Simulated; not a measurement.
# AlB3P4: which arrangement of Al and B?

These are results of DFT PBE, scalar-relativistic, plane waves, PAW, not measurements. All cells share a 420 eV cutoff and Γ-centred k meshes spaced about 0.3 Å⁻¹ or finer (0.25 for metals, 2π included). No spin polarisation.

Temperature and zero-point effects are left out. Each row is a relaxed arrangement of Al and B on shared sites of the zinc blende type. The column n gives the unlike atoms among the 12 nearest shared sites, averaged over those sites; energies count from the lowest row.

```
row      space group    source  atoms  n (of 12)  V (Å³/atom)  gap on mesh (eV)  ΔE (meV/atom)
  1    R3m (No. 160)  invented      8       3.00        13.78                 0             37
  2  P-4m2 (No. 115)  invented      8       4.00        13.76              0.51              0
  3  P-43m (No. 215)  invented      8       6.00        13.96              0.96             83
  4  I-42m (No. 121)  invented      8       6.00        13.82              0.92              ?
```

The cell of row 4:

```cif
data_structure
_symmetry_space_group_name_H-M 'I-42m'
_symmetry_Int_Tables_number 121
_cell_length_a 4.8099
_cell_length_b 4.8099
_cell_length_c 9.5600
_cell_angle_alpha 90.000
_cell_angle_beta 90.000
_cell_angle_gamma 90.000
_cell_volume 221.17
loop_
_atom_site_label
_atom_site_type_symbol
_atom_site_symmetry_multiplicity
_atom_site_Wyckoff_symbol
_atom_site_fract_x
_atom_site_fract_y
_atom_site_fract_z
_atom_site_occupancy
Al1 Al 2 a 0.00000 0.00000 0.00000 1
B1 B 2 b 0.50000 0.50000 0.00000 1
B2 B 4 d 0.00000 0.50000 0.25000 1
P1 P 8 i 0.22277 0.77723 0.36545 1
```

Question: Estimate the missing energy, and say where the row ranks.

Answer: 21 meV/atom, above row 2 and below row 1. The count n alone doesn't order these rows. Rows 3 and 4 share n and still differ by 62 meV/atom, so farther pairs, strain or a change of electronic state count too. Row 4: Al is surrounded by 4 P at 2.28 Å; B on a site of symmetry -42m is surrounded by 4 P at 1.99 Å; around B on a site of symmetry -4 lie 4 P at 2.04 Å; around P lie 3 B at 1.99–2.04 Å and 1 Al at 2.28 Å.

Kohn–Sham gaps at this level usually fall short of measured ones. The zero gap of R3m may come from the functional, which often closes small gaps, or the cell may be a true semimetal. Only small cells were tried; in real samples the shared sites are often disordered. Some types were kept out of the candidates beforehand, so the set may lack a known form.

Wall time of the runs, where recorded: PBE cell relaxation (10 runs, 8 to 16 atoms), 11 s to 3.7 min each on one thread; PBE phonon run, 7.8 min on 3 threads. They ran on Arm Neoverse V2. Launch command of the longest: `dft run input.yaml --threads 3 --pin off --max-ram 7680MiB --backend cpu --events-out ev --progress --plain --runs-dir out`. The times give a sense of scale, and aren't a controlled comparison. The hosts were shared, and the program was a development build.
